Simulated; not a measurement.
**PbS: a single-point run**

The task is a single-point run on PbS. The structure is shown as the input types it. The cell is built on a prototype (GeS-type puckered monolayer) and needn't be the phase found in nature.

Program: an electronic-structure code. Level of theory: density functional or hybrid calculation with the settings of its input, plane waves (as first typed). These are calculated values, not measurements.

2 further runs of the same task are left out: 2 that didn't finish.

**1. The starting structure**

The structure is orthorhombic, space group Pmn2_1 (No. 31). Conventional cell: a = 4.216 Å, b = 28.867 Å, c = 4.217 Å, α = 90.00°, β = 90.00°, γ = 90.00°. Pb (site symmetry m) has 5 S at 2.66 to 3.00 Å as nearest neighbours. Around S (site symmetry m) lie 5 Pb at 2.66 to 3.00 Å.

As a file:

```
CELL_PARAMETERS angstrom
4.21695 0.00000 0.00000
0.00000 4.21588 0.00000
0.00000 0.00000 28.86704
ATOMIC_POSITIONS crystal
Pb 0.05112 0.00000 0.37867
S 0.54888 0.50000 0.37161
Pb 0.55112 0.50000 0.27952
S 0.04888 0.00000 0.28658
```

**2. The calculation**

Input file input.yaml:

```yaml
crystal:
  lattice:
    - [4.2169524695, 0.0, 0.0]
    - [0.0, 4.2158818246, 0.0]
    - [0.0, 0.0, 28.8670375036]
  atoms:
    - { symbol: Pb, position: [0.0511198776, 0.0, 0.3786676963] }
    - { symbol: S, position: [0.5488801224, 0.5, 0.3716141911] }
    - { symbol: Pb, position: [0.5511198776, 0.5, 0.2795224625] }
    - { symbol: S, position: [0.0488801224, 0.0, 0.2865759677] }
  periodic: [true, true, false]
kpoints:
  mp_grid: { grid: [1, 1, 1] }
hamiltonian:
  xc: pbe
scf:
  occupations: { method: fixed }
  n_extra_bands: 5
output:
  forces: true
  stress: true
  eigenvalues: true
```

Started as:

```bash
> dft run input.yaml --threads 4 --pin off --max-ram 4608MiB --backend cpu --events-out ev --progress --plain --runs-dir out
```

**Question.** How will this run end, and is anything wrong with its input?

The run converged and reported no error. It gives a largest force of 2.7 eV/Å, which is large; a structure far from rest gives such values too, whatever the setting.

In the input, kpoints.mp_grid.grid is [1, 1, 1]. The zone is sampled at a single point, which suits only large cells or molecules.

Run again and compare: set kpoints.mp_grid.grid to [4, 4, 1].

Time and hardware: of two timed runs behind this (inputs of 4 atoms), the shorter needed 1.9 s of wall time and the longer 5.8 s, on 4 threads of Arm Neoverse N1. Of these: PBE single point, 5.8 s. The hosts were shared, so the times are rough. The program was a development build.
